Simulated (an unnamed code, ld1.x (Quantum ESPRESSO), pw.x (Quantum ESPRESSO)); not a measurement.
Ca: does the TM potential hold in the solid?

```json
{
 "Element": "calcium (Ca)",
 "Generator": "ld1.x (Quantum ESPRESSO) 7.5",
 "Type": "norm-conserving Troullier–Martins (Kleinman–Bylander form)",
 "Functional": "PBE",
 "Relativity": "scalar-relativistic",
 "Frozen core": "[Ar]",
 "Valence charge": "2",
 "Reference configuration": "3d0 4s1.5 4p0.5",
 "Partial waves": "4p (bound): rc 4.20 bohr; 3d (bound, empty): rc 2.95 bohr; 4s (bound): rc 3.70 bohr",
 "Local potential": "the s channel",
 "Core correction": "a·sin(br)/r model core inside 1.75 bohr"
}
```

Atomic tests: cutoffs needed: 6 Ry and 8 Ry (the cutoffs (Ry, on a coarse ladder) from which the occupation-weighted sum of valence levels, in a spherical-Bessel basis at the reference potential, stays within 10 and 1 mRy of its value at 400 Ry) The cutoffs count occupied waves only; the empty 3d level needs 21 Ry at the loose tolerance.; ghost test: no extra level below or beside the all-electron valence levels (p, d, s, f tested) (spherical-Bessel basis up to 400 Ry, 20 bohr box); largest excitation error: -87 meV (all-electron minus pseudo) for 3d1 4s0 4p0, out of 7 test configurations.

Crystal test: bcc Ca in pw.x 7.5, no spin, 11³ k-points, Fermi–Dirac smearing 0.01 Ry, cutoffs 50/200 Ry. The reference is all-electron LAPW (unnamed code) with the same functional, mesh and smearing; V0 and B0 come from Birch–Murnaghan fits to the pressures at five volumes. Errors are pseudo minus all-electron; Δ is the rms difference of the E(V) curves that follow from these fits, minima aligned, over ±6 % about the mean V0. Mesh and smearing are coarse, so the numbers serve the comparison and aren't converged zero-temperature values; the lattice is a test structure that the element need not adopt.

| V (Å³/atom) | P all-electron (GPa) | P pseudo (GPa) |
| --- | --- | --- |
| 40.073 | 0.96 | 1.24 |
| 41.127 | 0.46 | 0.70 |
| 42.182 | 0.00 | 0.20 |
| 43.237 | -0.40 | -0.24 |
| 44.291 | -0.77 | -0.63 |

All-electron: a0 = 4.386 Å (V0 = 42.19 Å³/atom), B0 = 17.2 GPa.

Pseudopotential: mean pressure error (GPa): +0.21; a0 (Å): 4.402; a0 error (%): +0.36; B0 error (%): +4.5; Δ (meV/atom): 1.8. The largest radius (4.20 bohr) exceeds half the bond length (3.59 bohr), so the spheres overlap, which is one possible source of error among others.

Q: At the middle volume, how do free energy and pressure move when the wave cutoff is lowered (ecutrho kept at four times it)?

A:

```tsv
cutoff (Ry)	shift of F (meV/atom)	shift of P (GPa)
22	+24.2	-0.37
30	+0.4	+0.01
40	+0.0	+0.02
```

The run at the middle volume (56 k-points, 6 iterations) took about 8.7 s on one core of a shared host (Neoverse-V1, 32 threads, 247 GiB, load 10).
